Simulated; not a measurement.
Level of theory: DFT PBE, scalar-relativistic, plane waves, PAW. All cells share a 420 eV cutoff and Γ-centred k meshes spaced about 0.3 Å⁻¹ or finer (0.25 for metals, 2π included). No spin polarisation.

A search over trial structures of In7O gave this relaxed cell.

```
CELL_PARAMETERS angstrom
3.34921 0.00000 0.00000
-1.67460 2.90050 0.00000
0.00000 0.00000 20.29908
ATOMIC_POSITIONS crystal
In 0.33333 0.66667 0.07573
In 0.66667 0.33333 0.92427
In 0.66667 0.33333 0.63715
In 0.00000 0.00000 0.50000
In 0.33333 0.66667 0.36285
In 0.66667 0.33333 0.22104
In 0.33333 0.66667 0.77896
O 0.00000 0.00000 0.00000
```

Wave vectors count in units of this cell's reciprocal vectors.

Question: Is it a true minimum?

Answer: It is unstable on this q mesh. The phonons at Γ go imaginary, to 27i cm⁻¹ at q = (0.00, 0.00, 0.00). (Phonon run: 12×12×2 k mesh, Gaussian smearing of 0.10 eV.) A kick in a repeat of the cell lowered it by 47 meV/atom on a coarse mesh, into P1, which no converged run confirmed. Around In on a site of symmetry 3m lie 3 O at 2.47 Å and 12 In at 3.35–3.63 Å; around In on a second site of symmetry 3m lie 12 In at 3.35–3.47 Å; around In on a site of symmetry -3m lie 12 In at 3.35–3.39 Å; around O lie 6 In at 2.47 Å; 1 more site not described.

Phonons of metals hang on the k mesh and the smearing.

Wall times, where recorded: PBE cell relaxation (8 atoms), 5.3 min on one thread; PBE phonon run, 12 min on 3 threads. They ran on Intel Xeon at 2.5 GHz (Skylake/Cascade Lake). Each time covers all that its run computed. The hosts were shared with other jobs. The program was a development build.
